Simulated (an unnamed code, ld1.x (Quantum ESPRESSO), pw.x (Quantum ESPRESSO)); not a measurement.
## Equation-of-state test of one ultrasoft potential (iron)

| Property | Result |
| --- | --- |
| Element | Fe |
| Generator | ld1.x (Quantum ESPRESSO) 7.5 |
| Type | ultrasoft |
| Functional | PBEsol |
| Relativity | scalar-relativistic |
| Frozen core | [Ne] 3s2 |
| Valence charge | 14 |
| Reference configuration | 3p6 3d6 4s2 4p0 |
| Partial waves | 4s (bound): rcut 2.45, rcutus 2.80 bohr; 4s channel at 1.2 Ry: rcut 2.45, rcutus 2.80 bohr; 3p (bound): rcut 1.40, rcutus 1.50 bohr; 4p (bound, empty): rcut 1.40, rcutus 1.50 bohr; 3d (bound): rcut 1.20, rcutus 1.60 bohr; 3d channel at 4.55 Ry: rcut 1.20, rcutus 1.60 bohr |
| Local potential | all-electron potential smoothed inside 1.45 bohr (lloc = -2) |
| Core correction | Bessel-smoothed model core inside 1.10 bohr |
| Augmentation charge | PSQ, radius 1.00 bohr |

Atomic tests: cutoffs needed: 45 Ry and 80 Ry (the cutoffs (Ry, on a coarse ladder) from which the occupation-weighted sum of valence levels, in a spherical-Bessel basis at the reference potential, stays within 10 and 1 mRy of its value at 400 Ry); ghost test: no extra level below or beside the all-electron valence levels (s, p, d, f tested) (spherical-Bessel basis up to 400 Ry, 20 bohr box); configuration tests: test run stopped at test 2 of 7 (negative rho).

Crystal test: fcc Fe in pw.x 7.5, no spin, 16³ k-points, Fermi–Dirac smearing 0.01 Ry, cutoffs 100/800 Ry. The reference is all-electron LAPW (unnamed code) with the same functional, mesh and smearing; V0 and B0 come from Birch–Murnaghan fits to the pressures at five volumes. Errors are pseudo minus all-electron; Δ is the rms difference of the E(V) curves that follow from these fits, minima aligned, over ±6 % about the mean V0. Mesh and smearing are coarse, so the numbers serve the comparison and aren't converged zero-temperature values; the lattice is a test structure that the element need not adopt. Spin polarisation and strong correlation are left out, which matters for this element.

```json
{"V (Å³/atom)": "9.388", "P all-electron (GPa)": "18.85", "P pseudo (GPa)": "21.28"}
{"V (Å³/atom)": "9.635", "P all-electron (GPa)": "9.09", "P pseudo (GPa)": "11.18"}
{"V (Å³/atom)": "9.882", "P all-electron (GPa)": "0.60", "P pseudo (GPa)": "2.38"}
{"V (Å³/atom)": "10.129", "P all-electron (GPa)": "-6.78", "P pseudo (GPa)": "-5.24"}
{"V (Å³/atom)": "10.376", "P all-electron (GPa)": "-13.19", "P pseudo (GPa)": "-11.88"}
```

All-electron: a0 = 3.409 Å (V0 = 9.90 Å³/atom), B0 = 313.5 GPa.

Pseudopotential: mean pressure error (GPa): +1.83; a0 (Å): 3.415; a0 error (%): +0.18; B0 error (%): +0.9; Δ (meV/atom): 3.8. The largest radius (2.80 bohr) exceeds half the bond length (2.28 bohr), so the spheres overlap, which is one possible source of error among others. Atomic configuration tests: test run stopped at test 2 of 7 (negative rho).

**Question.** At the middle volume, how do free energy and pressure move when the wave cutoff is lowered (ecutrho held at 800 Ry)?

**Answer.**

```tsv
cutoff (Ry)	shift of F (meV/atom)	shift of P (GPa)
45	+473.5	-17.59
60	+53.6	-3.76
80	+16.2	-0.48
```

The run at the middle volume (145 k-points, 8 iterations) took about 36 s on one core of a shared host (Neoverse-V2, 192 threads, 1485 GiB, load 127).
